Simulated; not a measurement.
# Kick test of a cell of ZnIn₂Te₄

It was reached by relaxing an invented guess, and it needn't be the stable form of this composition.

All numbers below come from an electronic-structure code, DFT PBE, scalar-relativistic, plane waves, PAW. Cutoff 420 eV; k points 6×6×6 on the computed 7-atom cell (Γ-centred); Gaussian smearing, width 0.02 eV; no spin polarisation.

The cell below (7 atoms, space group P-42m (No. 111)) is relaxed within its symmetry.

```xyz
7
Lattice="6.2951 0.0000 0.0000 0.0000 6.2951 0.0000 0.0000 0.0000 6.2179" Properties=species:S:1:pos:R:3 pbc="T T T"
Zn    0.0000    0.0000    0.0000
In    0.0000    3.1476    3.1089
In    3.1476    0.0000    3.1089
Te    1.6607    1.6607    1.3350
Te    1.6607    4.6344    4.8829
Te    4.6344    4.6344    1.3350
Te    4.6344    1.6607    4.8829
```

For the test it was strained at random (σ = 1.5 % a component), the atoms were moved at random (σ = 0.10 Å), and all was relaxed again on a coarse 2×2×2 mesh (in the run’s order of axes) with 0.10 eV smearing, with no symmetry imposed.

These runs have no spin–orbit coupling, which can matter for Te.

Q: Does it come back?

A: It returns, within 2 meV/atom of the unmoved cell on that mesh and with the same symmetry when read at 0.1 Å (P2 at 0.01 Å, so small strains and shifts remain). So it is stable against the distortions that fit this cell and that this random move excites. Modes that don't fit the cell aren't tested.

Wall-clock times with 7 atoms in the input, where recorded: PBE single point, 2.6 s; PBE cell relaxation (2 runs), 18 s to 2.5 min each. They ran on one thread of Intel Xeon 6975P-C (Granite Rapids). Launch command: `dft run input.yaml --threads 1 --pin off --max-ram 2560MiB --backend cpu --events-out ev --progress --plain --runs-dir out`. This isn't a like-for-like benchmark. The hosts were shared, and the program was a development build.
